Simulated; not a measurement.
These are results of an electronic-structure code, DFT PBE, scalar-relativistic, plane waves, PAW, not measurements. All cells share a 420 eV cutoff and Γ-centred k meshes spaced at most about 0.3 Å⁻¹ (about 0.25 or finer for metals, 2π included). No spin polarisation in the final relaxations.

Temperature and zero-point effects are left out.

Two forms of LiGaI₂ were relaxed alike.

A.

```
CELL_PARAMETERS angstrom
-4.23293 4.23293 5.56343
4.23293 -4.23293 5.56343
4.23293 4.23293 -5.56343
ATOMIC_POSITIONS crystal
Li 0.50000 0.50000 0.00000
Ga 0.00000 0.00000 0.00000
I 0.26985 0.26985 0.00000
I 0.73015 0.73015 0.00000
```

B.

```
CELL_PARAMETERS angstrom
2.68599 -7.76216 0.00000
2.68599 7.76216 0.00000
0.00000 0.00000 4.34769
ATOMIC_POSITIONS crystal
Li 0.00000 0.00000 0.00000
Ga 0.50000 0.50000 0.00000
I 0.63634 0.36366 0.50000
I 0.36366 0.63634 0.50000
```

Question: Which would you expect to be lower, and how large is the difference?

Answer: A is lower, by 243 meV/atom. A has space group I4/mmm (No. 139), 99.7 Å³/atom and a gap of 2.93 eV on its mesh; B has space group Cmmm (No. 65), 45.3 Å³/atom and no gap. Counting I atoms around Ga and Li (those within 1.25 times the shortest such distance or 1.15 times the sum of covalent radii; the shortest distance is added where it is long for a bond), A has Li 2, Ga 2 and B has Li 8 from 4.1 Å, Ga 4. Both come from invented guesses. A third cell relaxed alike, in R-3m, lies 0.33 eV/atom below the lower of the two.

No dispersion correction is applied, so the spacing and binding between layers, chains or molecules are poorly described (I4/mmm, Cmmm), and this can change margins and order among such cells. Spin–orbit coupling, which can matter for I, is left out. Kohn–Sham gaps at this level usually fall short of measured ones. The missing spin–orbit coupling can work the other way here. A magnetic state wasn't ruled out in cells without spin, among them Cmmm. Cells relaxed within their symmetry can be saddle points.

Cost: 3 of the runs behind this (PBE cell relaxation; inputs of 4 atoms) took 20 s to 5.4 min of wall time each, on one thread of Intel Xeon 6975P-C (Granite Rapids). Launch command: `dft run input.yaml --threads 1 --pin off --max-ram 2560MiB --backend cpu --events-out ev --progress --plain --runs-dir out`. The hosts were shared with other jobs. The program was a development build.
